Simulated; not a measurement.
Method: DFT PBE, scalar-relativistic, plane waves, PAW. Settings: cutoff 420 eV, Γ-centred meshes spaced at most about 0.3 Å⁻¹, and about 0.25 Å⁻¹ or finer for metals (2π included), Gaussian smearing. No spin polarisation.

Each guess is relaxed in cell and atoms at zero pressure, on a coarse mesh first where it starts far from rest and then on a converged one. The steps can't lower the symmetry of the start, but it can rise. Energies are static (0 K, no zero-point motion).

Two unrelaxed guesses for LiB3Pt:

Guess 1.

```cif
data_structure
_symmetry_space_group_name_H-M 'P6/mmm'
_symmetry_Int_Tables_number 191
_cell_length_a 3.4598
_cell_length_b 3.4598
_cell_length_c 4.8648
_cell_angle_alpha 90.000
_cell_angle_beta 90.000
_cell_angle_gamma 120.000
_cell_volume 50.43
loop_
_atom_site_label
_atom_site_type_symbol
_atom_site_symmetry_multiplicity
_atom_site_Wyckoff_symbol
_atom_site_fract_x
_atom_site_fract_y
_atom_site_fract_z
_atom_site_occupancy
Li1 Li 1 b 0.00000 0.00000 0.50000 1
B1 B 3 g 0.50000 0.00000 0.50000 1
Pt1 Pt 1 a 0.00000 0.00000 0.00000 1
```

Guess 2.

```cif
data_structure
_symmetry_space_group_name_H-M 'Pm-3m'
_symmetry_Int_Tables_number 221
_cell_length_a 3.6232
_cell_length_b 3.6232
_cell_length_c 3.6232
_cell_angle_alpha 90.000
_cell_angle_beta 90.000
_cell_angle_gamma 90.000
_cell_volume 47.56
loop_
_atom_site_label
_atom_site_type_symbol
_atom_site_symmetry_multiplicity
_atom_site_Wyckoff_symbol
_atom_site_fract_x
_atom_site_fract_y
_atom_site_fract_z
_atom_site_occupancy
Li1 Li 1 a 0.00000 0.00000 0.00000 1
B1 B 3 d 0.50000 0.00000 0.00000 1
Pt1 Pt 1 b 0.50000 0.50000 0.50000 1
```

Question: Which guess leads to the lower structure, and by how much?

Answer: Guess 1 ends lower, by 0.89 eV/atom. Guess 1: P6/mmm at 10.1 Å³/atom → P6/mmm at 10.1 Å³/atom; Guess 2: Pm-3m at 9.5 Å³/atom → Pm-3m (antiperovskite type) at 9.9 Å³/atom. Counting B atoms around Li and Pt (those within 1.25 times the shortest such distance or 1.15 times the sum of covalent radii; the shortest distance is added where it is long for a bond), the end of guess 1 has Li 6, Pt 12 from 2.8 Å and the end of guess 2 has Li 6, Pt 12 from 2.6 Å. The end of guess 1 holds B–B nets (shortest 1.84 Å); in the end of guess 2 the shortest B–B distance is 2.60 Å. End of guess 1. Conventional cell: a = 3.681 Å, c = 4.307 Å. Li has 6 B at 1.84 Å and 2 Pt at 2.15 Å; B is surrounded by 4 B at 1.84 Å and 2 Li at 1.84 Å; Pt has 2 Li at 2.15 Å. End of guess 2. Conventional cell: a = 3.672 Å. Li is surrounded by 6 B at 1.84 Å; around B lie 2 Li at 1.84 Å, 4 Pt at 2.60 Å and 8 B at 2.60 Å; around Pt lie 12 B at 2.60 Å.

Ends held by symmetry can be saddle points. Even the lowest of the cells shown lies +0.97 eV/atom against the elements. These runs have no spin–orbit coupling, which can matter for Pt. Some candidate types were left out of the draw beforehand, so a known form may be missing.
